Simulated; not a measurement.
These are results of DFT PBE, scalar-relativistic, plane waves, PAW, not measurements. All cells share a 420 eV cutoff and Γ-centred k meshes spaced at most about 0.3 Å⁻¹ (about 0.25 or finer for metals, 2π included). Collinear spin in cells that started with moments and kept them past the coarse steps, no spin elsewhere.

These are static total energies at zero pressure. All come from trial cells, and lower structures may exist.

Question: These unrelaxed guesses for Ga3MoRu are each relaxed within their symmetry. Order them by the energy at which they end, lowest first.
A.

```
Ga Mo Ru
1.0
     4.42690    0.00000    0.00000
     0.00000    4.42690    0.00000
     0.00000    0.00000    4.42690
Ga Mo Ru
3 1 1
Direct
  0.50000 0.50000 0.00000
  0.00000 0.50000 0.50000
  0.50000 0.00000 0.50000
  0.00000 0.00000 0.00000
  0.50000 0.50000 0.50000
```

B.

```
Ga Mo Ru
1.0
     6.17755    0.00000    0.00000
    -3.08878    5.34992    0.00000
     0.00000    0.00000    5.09638
Ga Mo Ru
6 2 2
Direct
  0.82963 0.17037 0.75000
  0.65925 0.82963 0.25000
  0.17037 0.34075 0.25000
  0.82963 0.65925 0.75000
  0.34075 0.17037 0.75000
  0.17037 0.82963 0.25000
  0.00000 0.00000 0.00000
  0.00000 0.00000 0.50000
  0.66667 0.33333 0.25000
  0.33333 0.66667 0.75000
```

C.

```
Ga Mo Ru
1.0
     4.16555    0.00000    0.00000
     0.00000    4.16555    0.00000
     0.00000    0.00000    4.16555
Ga Mo Ru
3 1 1
Direct
  0.50000 0.50000 0.00000
  0.00000 0.50000 0.50000
  0.50000 0.00000 0.50000
  0.50000 0.50000 0.50000
  0.00000 0.00000 0.00000
```

Answer: B (ends in P6_3/mmc, 0 meV/atom), A (ends in Pm-3m, antiperovskite type, 192 meV/atom), C (ends in Pm-3m, antiperovskite type, 0.58 eV/atom). Even the lowest end lies +0.52 eV/atom against the elements.

The magnetic state reached may not be the lowest. Cells relaxed within their symmetry can be saddle points. Some candidate types were left out of the draw beforehand, so a known form may be missing.

Run times: 3 of the runs behind this (PBE cell relaxation; inputs of 5 to 10 atoms) needed 1.8 to 7.3 min of wall time each, on one thread of Intel Xeon at 2.5 GHz (Skylake/Cascade Lake). Launch command: `dft run input.yaml --threads 1 --pin off --max-ram 2560MiB --backend cpu --events-out ev --progress --plain --runs-dir out`. The hosts were shared, so the times are rough. The program was a development build.
